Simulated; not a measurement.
## What a trial cell of SrTe2 relaxes into

Method: DFT PBE, scalar-relativistic, plane waves, PAW. Cutoff 420 eV, Γ-centred k mesh, Gaussian smearing, no spin polarisation in the final step.

The start puts SrTe2 on the 3R molybdenite structure type (R3m, No. 160), with Sr in place of Mo, Te in place of S, at a guessed volume.

```yaml
crystal:
  lattice:
    - [1.89909, 1.09644, 7.35298]
    - [-1.89909, 1.09644, 7.35298]
    - [0.00000, -2.19288, 7.35298]
  atoms:
    - { symbol: Sr, position: [0.00000, 0.00000, 0.00000] }
    - { symbol: Te, position: [0.74840, 0.74840, 0.74840] }
    - { symbol: Te, position: [0.58490, 0.58490, 0.58490] }
```

Cell and atoms relax at zero pressure; the relaxation can't lower the symmetry of the start. After a coarse first stage the cell is made exact in the group found at 0.06 Å.

The zero of energy is the elements' standard structures at the same level; no fitted shifts are applied.

Question: What does it relax into?

Answer: It keeps R3m (No. 160). The result has the 3R molybdenite structure. Conventional cell: a = 3.897 Å, c = 26.965 Å. Around Sr lie 6 Te at 3.32 Å and 6 Sr at 3.90 Å; Te on Wyckoff site a (1 atom of the primitive cell) has 3 Sr at 3.32 Å and 6 Te at 3.90 Å; Te on Wyckoff site a (1 atom of the primitive cell) has 3 Sr at 3.32 Å and 6 Te at 3.90 Å.

```
Sr Te
1.0
     1.94844    1.12493    8.98833
    -1.94844    1.12493    8.98833
     0.00000   -2.24987    8.98833
Sr Te
1 2
Direct
  0.00001 0.00001 0.00001
  0.75701 0.75701 0.75701
  0.57627 0.57627 0.57627
```

Question: What are its volume, energy, density and gap?

Answer: The volume per atom is 39.4 Å³ and the density is 4.8 g/cm³. The energy over the elements is -0.51 eV/atom and the gap on the 12×12×12 mesh is 0 eV (a metal).

The final run used a 12×12×12 mesh on its 3-atom cell and 0.10 eV smearing. For metals, differences of a few meV/atom aren't resolved. No dispersion correction is applied, so the spacing between layers, chains or molecules is poorly fixed, and with it the volume and density. Spin–orbit coupling is left out. Symmetry constrained the relaxation, so the result can be a saddle point.

Cost: 3 runs of about 3.8 core-minutes in all, on Intel Xeon 6975P-C (Granite Rapids) (shared hosts).